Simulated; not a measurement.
# Trial structures of TmSn4Br: starts and ends

All numbers below come from DFT PBE, scalar-relativistic, plane waves, PAW, and for the lanthanide a 4f-in-core norm-conserving potential. All cells share a 690 eV cutoff and Γ-centred k meshes spaced about 0.3 Å⁻¹ or finer (0.25 for metals, 2π included). No spin polarisation in the final relaxations.

Each guess was relaxed in cell and atoms at zero pressure, within the symmetry of its start. Temperature and zero-point effects are left out. Coordination counts Sn or Tm atoms around Br (for each partner element, those within 1.25 times its shortest distance or 1.15 times the sum of covalent radii, where it is the nearest in units of that sum or under 1.3; a plus sign parts groups by distance over the sum of covalent radii).

```
guess     made from  start group  V start (Å³/atom)  end group  V end (Å³/atom)  coordination at the end  gap on mesh (eV)  E over the lowest end (meV/atom)
    1  LaAlNi4 type        P-6m2               29.3      P-6m2             28.9                     Br 3                 0                                 1
    2    TiVB4 type       P6/mmm               23.6     P6/mmm             26.7                     Br 2                 0                                 0
    3  TmNi4Au type        F-43m               27.2          ?                ?                        ?                 ?                                 ?
    4   random cell         P6mm               28.0       P6mm             49.9                     Br 1                 0                               182
    5   random cell       P6/mmm               32.0     P6/mmm             28.6                   Br 2+6                 0                                84
```

Guess 3 as it starts:

```cif
data_structure
_symmetry_space_group_name_H-M 'P 1'
_symmetry_Int_Tables_number 1
_cell_length_a 6.1359
_cell_length_b 6.1359
_cell_length_c 6.1359
_cell_angle_alpha 60.000
_cell_angle_beta 60.000
_cell_angle_gamma 60.000
_cell_volume 163.35
loop_
_atom_site_label
_atom_site_type_symbol
_atom_site_fract_x
_atom_site_fract_y
_atom_site_fract_z
_atom_site_occupancy
Tm1 Tm 0.25000 0.25000 0.25000 1
Sn1 Sn 0.87421 0.37736 0.87421 1
Sn2 Sn 0.87421 0.87421 0.37736 1
Sn3 Sn 0.87421 0.87421 0.87421 1
Sn4 Sn 0.37736 0.87421 0.87421 1
Br1 Br 0.50000 0.50000 0.50000 1
```

**Question.** Predict the end of this guess and its energy over the lowest end.

**Answer.** It ends in space group F-43m (No. 216), with a = 8.744 Å, 27.9 Å³/atom and no gap. It lies 103 meV/atom over the lowest end, above guess 5 and below guess 4. The shortest distance is 3.08 Å (Sn–Sn) in this end and 3.05 Å (Tm–Br and Sn–Sn) in the lowest (guess 2).

```cif
data_structure
_symmetry_space_group_name_H-M 'P 1'
_symmetry_Int_Tables_number 1
_cell_length_a 6.1828
_cell_length_b 6.1828
_cell_length_c 6.1828
_cell_angle_alpha 60.000
_cell_angle_beta 60.000
_cell_angle_gamma 60.000
_cell_volume 167.13
loop_
_atom_site_label
_atom_site_type_symbol
_atom_site_fract_x
_atom_site_fract_y
_atom_site_fract_z
_atom_site_occupancy
Tm1 Tm 0.25000 0.25000 0.25000 1
Sn1 Sn 0.87473 0.87473 0.37580 1
Sn2 Sn 0.87473 0.37580 0.87473 1
Sn3 Sn 0.37580 0.87473 0.87473 1
Sn4 Sn 0.87473 0.87473 0.87473 1
Br1 Br 0.50000 0.50000 0.50000 1
```

Formation energies are uncorrected and refer to the elements' standard structures at the same level. The references include grey tin and crystalline Br.

**Question.** Is the lowest end bound against the elements?

**Answer.** Yes: its formation energy is −0.26 eV/atom. A negative formation energy is needed for stability but isn't enough: competing phases decide.

For metals, differences of a few meV/atom aren't resolved. Weakly bound directions are ill-defined at this level, which has no dispersion term (P6mm), and this can change margins and order among such cells. The reference form of Br is held partly by dispersion forces, which this level lacks. Cells relaxed within their symmetry can be saddle points. A lower structure may well exist outside this small set. Some candidate types were left out of the draw beforehand, so a known form may be missing.

The lanthanide is trivalent by construction, without f bands, f moments or other valences. The reference runs of the other elements, and any phases without the lanthanide, used 420 eV, which shifts energies against them by under 10 meV/atom. The lanthanide's reference is the lowest of its hcp, dhcp and fcc cells.

Timing: 10 of the runs behind this (inputs of 6 atoms; 1 unconverged or failed) lasted 12 to 88 s of wall time each (median 50 s), on one thread of AMD EPYC 9R45 (Zen 5). Launch command: `dft run input.yaml --threads 1 --pin off --max-ram 2816MiB --backend cpu --events-out ev --progress --plain --runs-dir out`. The hosts were shared, so the times are rough. The program was a development build.
